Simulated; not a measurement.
Put Li3Bi in P-6m2 (No. 187): Li on 2h and 1e; Bi on 1f. Recipe of this trial structure of Li3Bi: ordered superstructure of hcp (sublattice all; occupants of the shared sites, in ratio, Li: 3, Bi: 1).

The calculation used DFT PBE, scalar-relativistic, plane waves, PAW. Cutoff 420 eV, Γ-centred mesh, Gaussian smearing, no spin polarisation.

The zero of energy is the elements' standard structures at the same level; no fitted shifts are applied.

**Question.** Give the relaxed lattice parameters and positions.

**Answer.**

Space group P-6m2 (No. 187). a = 3.427 Å, b = 3.427 Å, c = 9.576 Å, α = 90.00°, β = 90.00°, γ = 120.00°
| atom | site | symmetry | x | y | z |
| --- | --- | --- | --- | --- | --- |
| Li | 2h | 3m. | 0.3333 | 0.6667 | 0.7354 |
| Li | 1e | -6m2 | 0.6667 | 0.3333 | 0.0000 |
| Bi | 1f | -6m2 | 0.6667 | 0.3333 | 0.5000 |

Around Li on a site of symmetry 3m lie 3 Bi at 3.00 Å, 3 Li at 3.21 Å and 6 Li at 3.43 Å; Li on a site of symmetry -6m2 has 6 Li at 3.21 Å and 6 Li at 3.43 Å; around Bi lie 6 Li at 3.00 Å and 6 Bi at 3.43 Å. Another local minimum with the same sites may exist.

**Question.** Where does its energy lie, and is it a metal?

**Answer.** The energy over the elements is −0.15 eV/atom and the gap on the 18×18×6 mesh of the 4-atom cell is 0 eV (a metal). Whether it is stable depends on the other phases of the system, which aren't compared here.

The last run used Gaussian smearing of 0.10 eV. Spin–orbit coupling, which can matter for Bi, is left out. A structure relaxed within its symmetry needn't be a true minimum.

Wall times with 4 atoms in the input, where recorded: PBE single point, 1.3 s; PBE cell relaxation, 81 s. They ran on one thread of Intel Xeon 6975P-C (Granite Rapids). Launch command: `dft run input.yaml --threads 1 --pin off --max-ram 2048MiB --backend cpu --events-out ev --progress --plain --runs-dir out`. Each time covers all that its run computed. The hosts were shared, and the program was a development build.
